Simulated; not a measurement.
Theory: DFT PBE, scalar-relativistic, plane waves, PAW. All cells share a 420 eV cutoff and Γ-centred k meshes spaced at most about 0.3 Å⁻¹ (about 0.25 or finer for metals, 2π included). No spin polarisation.

These are static total energies at zero pressure.

Two relaxed structures of HfZr₂Se₄:

A.

```xyz
7
Lattice="3.8923 -5.3316 0.0000 3.8923 5.3316 0.0000 0.0000 0.0000 3.7843" Properties=species:S:1:pos:R:3 pbc="T T T"
Zr    1.9461   -2.6658    1.8921
Zr    1.9461    2.6658    1.8921
Hf    0.0000    0.0000    0.0000
Se    3.8923    2.5373    0.0000
Se    3.8923   -2.5373    0.0000
Se    1.9753    0.0000    1.8921
Se    5.8092    0.0000    1.8921
```

B.

```xyz
7
Lattice="7.2123 -1.8291 0.0000 7.2123 1.8291 0.0000 -3.0714 0.0000 6.0163" Properties=species:S:1:pos:R:3 pbc="T T T"
Zr    2.7352    0.0000    1.8266
Zr    8.6180    0.0000    4.1897
Hf    0.0000    0.0000    0.0000
Se    5.1864    0.0000    0.2034
Se    6.1667    0.0000    5.8128
Se    0.1564    0.0000    2.6527
Se   11.1967    0.0000    3.3636
```

Task: Which would you expect to be lower, and how large is the difference?

Result: B is lower, by 40 meV/atom. A has space group Cmmm (No. 65), 22.4 Å³/atom and no gap on its mesh; B has space group C2/m (No. 12), 22.7 Å³/atom and no gap. In A, Zr is surrounded by 6 Se at 2.67–2.72 Å, 4 Zr at 3.78–3.89 Å and 4 Hf at 3.80 Å; around Hf lie 6 Se at 2.74–2.79 Å, 2 Hf at 3.78 Å and 8 Zr at 3.80 Å; around Se on a site of symmetry m2m lie 4 Zr at 2.72 Å and 1 Hf at 2.79 Å; 1 more site not described. In B, Zr is surrounded by 6 Se at 2.70–2.94 Å, 2 Zr at 3.27 Å and 1 Hf at 3.29 Å; Hf is surrounded by 6 Se at 2.66–2.74 Å and 2 Zr at 3.29 Å; around Se on its first site lie 2 Hf at 2.74 Å and 3 Zr at 2.82–2.94 Å; 1 more site not described. Both come from invented guesses.

These runs have no spin–orbit coupling, which can matter for Hf. Cells relaxed within their symmetry can be saddle points.
